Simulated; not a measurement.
# In-115 nuclear quadrupole resonance in InP3 under strain

Cell: a COD entry, relaxed with PBE at fixed cell and then changed (z stretched by 1 %, ions relaxed).

```
In P
1.0
     3.72450    2.15034    3.32795
    -3.72450    2.15034    3.32795
     0.00000   -4.30068    3.32795
In P
2 6
Cartesian
  0.0000 0.0000 2.7259
  0.0000 0.0000 7.2579
  2.0616 -1.1903 6.1054
  0.0000 2.3806 6.1054
  -2.0616 -1.1903 6.1054
  -2.0616 1.1903 3.8785
  2.0616 1.1903 3.8785
  0.0000 -2.3806 3.8785
```

Atoms are numbered from 1 in the order listed; like atoms form one site, named after its first atom.

All values are calculated (DFT, PBE, plane waves and PAW, scalar-relativistic, 420 eV cutoff, Γ-centred 9×9×9 k-points, Fermi–Dirac smearing 0.05 eV), not measured.

In-115: I = 9/2, Q = 772.0 mb (year-2017 value). Static lattice, zero field.

**Question.** At which frequencies do the In-115 NQR lines lie?

**Answer.** For I = 9/2 and η = 0 the lines are |C_Q|/24 times 1, 2, 3 and 4; η shifts the lowest up most.

```tsv
site	atoms	V_zz (10²¹ V/m²)	C_Q (MHz)	η	line frequencies (MHz)
In	1, 2	5.62	105	0.00	4.37, 8.74, 13.1, 17.5
```

**Question.** And for ¹¹³In (I = 9/2, Q = 761.0 mb) on In?

**Answer.** C_Q scales with Q to 103 MHz, with lines at 4.31, 8.62, 12.9, 17.2 MHz.

An axis of threefold or higher order runs through In, so V_zz lies along it and η is zero.

With no gap above 0.1 eV, as in a metal, the gradients can converge slowly in k. Without spin–orbit coupling (the program notes it for In) the gradients can shift by some per cent, and by up to a factor of two, as the program warns.

Time and hardware: the run behind this (8 atoms in its input) took 50 s of wall time on one thread of Intel Xeon Platinum 8488C (Sapphire Rapids), with a peak memory of 0.77 GiB. Command: `dft run input.yaml --threads 1 --pin off --max-ram 3072MiB --backend cpu --events-out ev --progress --plain --runs-dir out`. The host was shared, and the program was a development build.
